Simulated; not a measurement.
A free-standing Janus 2H monolayer of GeClI, relaxed with r2SCAN. The sheet's in-plane cell has a = 3.972 Å, b = 3.972 Å (γ = 120.0°), and its outermost atoms lie 3.53 Å apart along the normal. Ge is surrounded by 3 Cl at 2.77 Å and 3 I at 3.02 Å; Cl is surrounded by 3 Ge at 2.77 Å; I is surrounded by 3 Ge at 3.02 Å.

```xyz
3
Lattice="3.9719 0.0000 0.0000 -1.9859 3.4397 0.0000 0.0000 0.0000 29.9670" Properties=species:S:1:pos:R:3 pbc="T T F"
Ge    0.0000    2.2932    9.1355
Cl    1.9859    1.1466   10.6957
I     1.9859    1.1466    7.1687
```
The sheet repeats along a and b alone.

The questions ask for values computed with a plane-wave code on this geometry. Values at 0 K without nuclear motion; no magnetic order is allowed, and the phase may be a hypothetical one.

Given (12×12×1 mesh): The PBE gap is indirect, 2.45 eV (Γ to K), below the direct gap of 2.94 eV at K.

Question: Estimate the gap with LDA on 12×12×1.

Answer: LDA gives an indirect gap of 2.35 eV, from Γ to K; the least direct gap is 2.88 eV at K. The gap differs by -0.10 eV from PBE's.

Question: Estimate the gap with PBE+SOC on 12×12×1.

Answer: PBE+SOC gives an indirect gap of 2.09 eV, from Γ to K; the least direct gap is 2.70 eV at Γ. The gap differs by -0.36 eV from PBE's.

Question: How does the gap change from PBE to LC-ωPBE (6×6×1)?

Answer: With LC-ωPBE the valence top lies at Γ and the conduction bottom at K, 7.72 eV higher; the smallest vertical gap, at K, is 8.31 eV. The gap differs by +5.27 eV from PBE's.

Question: Order these levels by the gap that they give, smallest first.
A. PBE
B. LDA
C. r2SCAN0
D. HSE06
E. PBE0
F. LC-ωPBE
G. r2SCAN

Answer: B (2.35 eV), A (2.45 eV), G (2.72 eV), D (3.21 eV), E (3.90 eV), C (4.07 eV), F (7.72 eV).

Only the levels marked +SOC include spin-orbit coupling.

The meshes of the hybrids are coarse, so their gaps aren't converged to the digits shown.

For some runs the program warns that the potential is rough where the density is thin, which bears on empty states near the vacuum.

Timing: 10 timed runs behind this (inputs of 3 atoms) needed 11 s to 7.4 min of wall time each (median 68 s), on 4 threads of Arm Neoverse N1. Of these: LDA single point, 11 s; r2SCAN single point, 28 s; r2SCAN relaxation, 53 s; LC-wPBE single point, 4.8 min; HSE06 single point, 7 min; r2SCAN0 single point, 7.4 min. Launch command: `dft run input.yaml --threads 4 --pin off --max-ram 5529MiB --backend cpu --events-out ev --progress --plain --runs-dir out`. This isn't a like-for-like benchmark. The hosts were shared with other jobs. The program was a development build.
